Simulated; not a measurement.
## Y2Be2SiO7 — coordination and O-17 quadrupole coupling

Cell: a COD entry, its atoms then relaxed with PBE in this cell.

Space group P-42_1m (No. 113); a = 7.2810, c = 4.7550 Å.

```csv
site,Wyckoff,site symmetry,x,y,z
Y,4e,..m,0.8411,0.3411,0.5066
Be,4e,..m,0.6372,0.1372,0.9592
Si,2a,-4..,0.0000,0.0000,0.0000
O11,4e,..m,0.6417,0.1417,0.2916
O15,8f,1,0.9184,0.8371,0.2017
O23,2c,2.mm,0.0000,0.5000,0.1819
```

One atom of each set is listed.

Computed with an electronic-structure code: DFT, r2SCAN, plane waves and PAW, scalar-relativistic, 500 eV cutoff, Γ-centred 3×3×5 k-points, Fermi–Dirac smearing 0.02 eV.

Q(O-17) = -25.58 mb.

Problem. Order the O environments from the weakest to the strongest quadrupole coupling.
A. O15: 1 Si at 1.64 Å, 1 Be at 1.69 Å, angle 116°; also 2 Y at 2.34–2.62 Å
B. O11: 1 Be at 1.58 Å; also 3 Y at 2.29–2.39 Å, 2 Si at 3.13 Å
C. O23: 2 Be at 1.56 Å, angle 129°; also 2 Y at 2.25 Å

Solution. C (0.351 MHz, η = 0.79), B (0.811 MHz, η = 0.38), A (2.58 MHz, η = 0.34).

The largest force is 0.4 eV/Å, so the atoms aren't at the calculated equilibrium and relaxing them would move these values.

Run time: the run behind this (24 atoms in its input) took 30 s of wall time on one thread of Intel Xeon 6975P-C (Granite Rapids). The command was `dft run input.yaml --threads 1 --pin off --max-ram 2560MiB --backend cpu --events-out ev --progress --plain --runs-dir out`. The host was shared, and the program was a development build.
